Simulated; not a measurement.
Molecular dynamics on a 1×1×1 supercell (4 atoms) of Cd2SeO (ordering on zincblende), relaxed with r2SCAN. Forces come from PBE: a Nosé-Hoover thermostat at fixed volume, 600 K, steps of 1.5 fs. Classical nuclei, no spin polarisation; a few dozen steps show the first response, not equilibrium. The structure comes from a prototype and may be hypothetical.

```yaml
crystal:
  lattice:
    - [1.9576243339, 1.1302349361, 6.5940101655]
    - [-1.9576243339, 1.1302349361, 6.5940101655]
    - [0.0, -2.2604698723, 6.5940101655]
  atoms:
    - { symbol: O, position: [-0.0012725003, -0.0012725003, -0.0012725003] }
    - { symbol: Se, position: [0.5047071711, 0.5047071711, 0.5047071711] }
    - { symbol: Cd, position: [0.6379905752, 0.6379905752, 0.6379905752] }
    - { symbol: Cd, position: [0.1085747539, 0.1085747539, 0.1085747539] }
kpoints:
  mp_grid: { grid: [4, 4, 4] }
hamiltonian:
  xc: pbe
scf:
  occupations: { method: fermi_dirac, width: 0.052 }
md:
  ensemble: nvt_nose_hoover
  temperature: 600
  timestep: 1.5
  n_steps: 20
  initial_velocities: maxwell_boltzmann
  seed: 4702
```

Run as `dft run input.yaml --threads 4 --pin off --max-ram 3686MiB --backend cpu --events-out ev --progress --plain --runs-dir out`. Wall time 45 s on 4 threads of Arm Neoverse V1 (shared host); peak host memory 0.48 GiB.

```tsv
step	t (fs)	T (K)	free energy F from step 0 (meV/atom)	kinetic energy (meV/atom)	largest force (eV/Å)
0	0	600	0.0	58.2	0.06
1	1.5	598	0.2	58.0	0.12
2	3	593	0.7	57.5	0.18
3	4.5	585	1.5	56.7	0.24
4	6	574	2.5	55.7	0.30
5	7.5	561	3.8	54.4	0.36
6	9	545	5.3	52.9	0.41
7	10.5	528	7.0	51.2	0.47
8	12	509	8.8	49.4	0.53
9	13.5	489	10.8	47.5	0.58
10	15	469	12.7	45.5	0.63
11	16.5	449	14.7	43.5	0.67
12	18	429	16.7	41.5	0.70
13	19.5	409	18.7	39.6	0.73
14	21	390	20.5	37.8	0.75
15	22.5	373	22.3	36.1	0.76
16	24	356	23.9	34.5	0.77
17	25.5	342	25.3	33.1	0.78
18	27	329	26.7	31.9	0.82
19	28.5	317	27.8	30.8	0.86
20	30	308	28.8	29.9	0.90
```

The temperature goes from 600 K to 308 K in 30 fs. The thermostat hasn't had time to restore it. The atoms start on their lattice sites with kinetic energy alone, so much of it first passes into potential energy. By the last step the atoms have moved 0.10 Å in the root mean square, the drift of the whole cell taken out, 0.13 Å at most.

Positions (Å) and forces (eV/Å) at step 20:
```
O    0.133  -0.013   0.002    -0.571  -0.282  -0.228
Se  -0.065   0.066  10.058     0.510  -0.107  -0.729
Cd  -0.007  -0.094  12.591     0.523   0.253   0.391
Cd   0.034   0.049   2.122    -0.462   0.136   0.567
```
